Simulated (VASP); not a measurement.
# KI: relaxed cell and band gap, by functional

KI, Fm-3m (no. 225), 2 atoms in the cell.

| Functional | Volume (Å³/atom) | Change from the starting volume (fraction) | Gap, path and mesh (eV) | Time (s) |
|---|---|---|---|---|
| sX-LDA | 40.40 | -0.084 | 4.70 | 261 |
| screened LDA hybrid | 40.96 | -0.071 | 5.00 | 242 |
| r2SCAN50 | 43.74 | -0.008 | 7.41 | 1788 |

Limits: row 3: unscreened exchange converges slowly with the k mesh, and this mesh is modest.

## Input of the first row

INCAR.step1:
```
  ALGO = Normal
  EDIFF = 1E-5
  ENCUT = 550
  GGA = PE
  GGA_COMPAT = False
  ISIF = 2
  ISMEAR = 0
  KPAR = 4
  LASPH = True
  LCHARG = False
  LREAL = False
  LWAVE = True
  NELM = 150
  PREC = Accurate
  SIGMA = 0.02
```

INCAR.step2:
```
  AGGAC = 1.0
  ALDAC = 1.0
  ALGO = Normal
  EDIFF = 1E-7
  EDIFFG = -0.005
  ENCUT = 550
  GGA = CA
  GGA_COMPAT = False
  HFSCREEN = 1.8
  IBRION = 2
  ISIF = 3
  ISMEAR = 0
  ISTART = 1
  KPAR = 4
  LASPH = True
  LCHARG = False
  LHFCALC = True
  LREAL = False
  LTHOMAS = True
  LWAVE = False
  NELM = 150
  NKRED = 2
  NSW = 60
  PREC = Accurate
  PRECFOCK = Normal
  SIGMA = 0.02
```

INCAR.step3, as INCAR.step2 but for:
```
- ISTART = 1
- NSW = 60
+ NSW = 40
```

INCAR.step4, as INCAR.step3 but for:
```
- EDIFFG = -0.005
- IBRION = 2
- ISIF = 3
- NSW = 40
+ ISIF = 2
+ NBANDS = 15
```

KPOINTS:
```
k-points
0
Gamma
  4 4 4
```

KPOINTS_OPT:
```
path GXWKGLUWLK,UX
3
line-mode
reciprocal
 0.0000000000  0.0000000000  0.0000000000  G
 0.5000000000  0.0000000000  0.5000000000  X

 0.5000000000  0.0000000000  0.5000000000  X
 0.5000000000  0.2500000000  0.7500000000  W

 0.5000000000  0.2500000000  0.7500000000  W
 0.3750000000  0.3750000000  0.7500000000  K

 0.3750000000  0.3750000000  0.7500000000  K
 0.0000000000  0.0000000000  0.0000000000  G

 0.0000000000  0.0000000000  0.0000000000  G
 0.5000000000  0.5000000000  0.5000000000  L

 0.5000000000  0.5000000000  0.5000000000  L
 0.6250000000  0.2500000000  0.6250000000  U

 0.6250000000  0.2500000000  0.6250000000  U
 0.5000000000  0.2500000000  0.7500000000  W

 0.5000000000  0.2500000000  0.7500000000  W
 0.5000000000  0.5000000000  0.5000000000  L

 0.5000000000  0.5000000000  0.5000000000  L
 0.3750000000  0.3750000000  0.7500000000  K

 0.6250000000  0.2500000000  0.6250000000  U
 0.5000000000  0.0000000000  0.5000000000  X
```

POSCAR.step1:
```
KI
1.0
    0.0000000000      3.5327750000      3.5327750000
    3.5327750000      0.0000000000      3.5327750000
    3.5327750000      3.5327750000      0.0000000000
I K
1 1
Direct
    0.5000000000      0.5000000000      0.5000000000
    0.0000000000      0.0000000000      0.0000000000
```

Commands (each step's output is kept before the next begins):
```
cat potpaw_LDA.64/I/POTCAR potpaw_LDA.64/K_sv/POTCAR > POTCAR
cp INCAR.step1 INCAR
cp POSCAR.step1 POSCAR
mpirun -np 4 vasp_std > vasp.out
cp INCAR.step2 INCAR
mpirun -np 4 vasp_std > vasp.out
cp CONTCAR POSCAR
rm WAVECAR CHG
cp INCAR.step3 INCAR
mpirun -np 4 vasp_std > vasp.out
cp CONTCAR POSCAR
rm WAVECAR CHG
cp INCAR.step4 INCAR
mpirun -np 4 vasp_std > vasp.out
```

VASP 6.6.1 took 261 s on 4 cores (Intel Xeon Platinum 8259CL @ 2.50GHz (Skylake/Cascade Lake)), a shared host.
